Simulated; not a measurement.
Input

```yaml
crystal:
  lattice:
    - [2.7391880005, 0.0, 0.0]
    - [-1.3695940002, 2.3722063941, 0.0]
    - [0.0, 0.0, 4.4118668177]
  atoms:
    - { symbol: Re, position: [0.3333333333, 0.6666666667, 0.25] }
    - { symbol: Re, position: [0.6666666667, 0.3333333333, 0.75] }
hamiltonian:
  xc: lda
  pseudopotentials:
    kind: paw_fr
    paw:
      Re: "pseudopotentials/Re.paw"
basis:
  ecutwfc: 420
  fft_grid_basis: typed
kpoints:
  mp_grid: { grid: [13, 13, 7], shift: [0, 0, 0] }
magnetization:
  noncollinear: true
  spin_orbit: true
scf:
  occupations: { method: fermi_dirac, width: 0.1 }
```

Output

```
Warning: the record states the generating functional pbe (its physics header spells it `PBE`), which answers neither for hamiltonian.xc's functional nor for the lda family's — results may be inconsistent (PPs are generated against a specific XC)
Engine: dft, x86_64-unknown-linux-gnu
Pseudopotentials: kind: paw_fr
Pseudopotential: Re, paw_fr, valence charge 15, recommended cutoff 420 eV (normal) 
Functional definition: SPW92
  exchange = slater_x
  correlation = pw_c
non-collinear run that drives no moment, with spin-orbit: no starting moment large enough to seed its density (crystal.atoms[].spin), no starting occupations that ask for one, no magnetisation constraint and no magnetic field, so the semilocal B_xc is pinned to zero
Crystal: 2 atoms, lattice volume = 28.668 Å³
Basis set: ecut = 420 eV, 573 PW (Γ)
Bands: 38, of which v1, the nominal top of the filled ones, is band 30 counted from 1 (29 counted from 0)
Symmetry: 24 space group operations + 24 with time reversal
Magnetic group: BNS 194.264 (UNI 1494), of the structure as read, at distance tolerance 3.1e-5 Å
k-points: 84 of 1183
Projection manifold: j_resolved (fully-relativistic pseudo-atomic orbitals)
Non-local potential: Re, projectors of the file, l = 0: 3, l = 1: 4, l = 2: 4, l = 3: 2
PAW form: soft (Blöchl's): semilocal exchange-correlation on the pseudo side does not see the compensation charge
PAW frozen core: Re, regenerated for the run's functional, and the local potential with it (the file was generated under x = pbe(κ = 0.804, μ = 0.2195149727645171), c = pbe(β = 0.06672455060314922))
PAW one-centre angular grid: Re, 590 points (default); XC on 64 Gauss nodes
Initial density: superposition of atomic densities (chi_scale 0.1, normalization cell)
Initial wavefunctions: pseudopotential atomic-orbital guess
Functional: x = slater, c = lda
SCF iter   1: F=—  HF=-21267.425571 eV  |F-HF|=—  |Δ(HF+E_count)|=         —  Δρ=5.91e-2  dr2=8.96e-1  dr2_m=0.00e0 (ungated)  ethr=3.10e-3  |M|=0.00e0 ∫|m|=0.00e0 μB  |m|>n=0.0e0 m-floor=0.0e0 τ_xc=0.0e0  β_m=0.30  ⟨swp⟩=5.8  Hψ=6993  notcnv=0  defer=4
SCF iter   2: F=—  HF=-21267.241344 eV  |F-HF|=—  |Δ(HF+E_count)|=   1.84e-1  Δρ=4.33e-2  dr2=4.69e-1  dr2_m=0.00e0 (ungated)  ethr=2.99e-3  |M|=0.00e0 ∫|m|=0.00e0 μB  |m|>n=0.0e0 m-floor=0.0e0 τ_xc=0.0e0  β_m=0.65  ⟨swp⟩=2.0  Hψ=2162  notcnv=0  defer=82
SCF iter   3: F=—  HF=-21267.041933 eV  |F-HF|=—  |Δ(HF+E_count)|=   1.99e-1  Δρ=2.26e-3  dr2=5.00e-4  dr2_m=0.00e0 (ungated)  ethr=1.56e-3  |M|=0.00e0 ∫|m|=0.00e0 μB  |m|>n=0.0e0 m-floor=0.0e0 τ_xc=0.0e0  β_m=0.78  ⟨swp⟩=3.0  Hψ=2995  notcnv=0  defer=92
SCF iter   4: F=—  HF=-21267.042754 eV  |F-HF|=—  |Δ(HF+E_count)|=   8.22e-4  Δρ=3.66e-4  dr2=2.23e-5  dr2_m=0.00e0 (ungated)  ethr=1.67e-6  |M|=0.00e0 ∫|m|=0.00e0 μB  |m|>n=0.0e0 m-floor=0.0e0 τ_xc=0.0e0  β_m=0.80  ⟨swp⟩=2.0  Hψ=2791  notcnv=0  defer=86
SCF iter   5: F=—  HF=-21267.042758 eV  |F-HF|=—  |Δ(HF+E_count)|=   3.63e-6  Δρ=4.54e-5  dr2=3.18e-7  dr2_m=0.00e0 (ungated)  ethr=7.43e-8  |M|=0.00e0 ∫|m|=0.00e0 μB  |m|>n=0.0e0 m-floor=0.0e0 τ_xc=0.0e0  β_m=0.80  ⟨swp⟩=2.0  Hψ=2194  notcnv=0  defer=86
SCF iter   6: F=-21267.042758 eV  HF=-21267.042758 eV  |F-HF|=1.44e-8  |Δ(HF+E_count)|=   6.35e-8  Δρ=1.10e-5  dr2=2.23e-8  dr2_m=0.00e0 (ungated)  ethr=3.33e-10  |M|=0.00e0 ∫|m|=0.00e0 μB  |m|>n=0.0e0 m-floor=0.0e0 τ_xc=0.0e0  ⟨swp⟩=3.0  Hψ=3443  notcnv=0
SCF 1 converged in 6 iterations: F = -21267.042758 eV  dr2 = 2.23e-8
SCF converged after 6 iterations
Magnetization: |M| = 0.0000 μB,  M = (+0.0000, +0.0000, +0.0000) μB
Absolute magnetization: 0.0000 μB (∫|m|)
  site 0: m = (+0.0000, +0.0000, +0.0000) μB, |m| = 0.0000 μB  (R = 1.12 Å)
  site 1: m = (+0.0000, +0.0000, +0.0000) μB, |m| = 0.0000 μB  (R = 1.12 Å)
Free energy (F): -21267.042758 eV
Harris-Foulkes:  -21267.042758 eV  (|F-HF|=1.44e-8)
Internal energy: -21266.994801 eV  (E = F + TS)
E sigma→0 (E₀):  -21267.018779 eV
Entropy (-TS):   -0.047957 eV (-23.979 meV/atom)
Fermi energy:    24.412800 eV
--- Per-component energies (eV) ---
  E_band       = -138.970781
  E_kinetic    = 1086.760985
  E_local      = -1482.227373  (includes V_loc(G=0)·N_el)
  E_nonlocal   = 95.921533
  E_hartree    = 532.646904
  E_xc         = -801.431565
  E_vxc        = -610.860080  (∫ρ·V_xc dr)
  E_paw        = -16847.314973  (= ΣΔE_a)
  E_vpaw       = -293.857220  (= ΣTr[D̂ρ^β])
  E_aug_tail   = -0.000157  (compensation charges beyond the density's cutoff)
  E_ewald      = -3852.006837
  E_core_change = 0.656682  (= ΣΔE_core)
  E_smearing   = -0.047957  (= −TS)
  E_closure    = 0.000000  (closes the sum)
  Σ components = -21267.042758   (vs F -21267.042758, Δ=0.00e0)
```

Run time: the run behind this (2 atoms in its input) took 12 s of wall time on 2 threads (processor not recorded). The program was a development build.
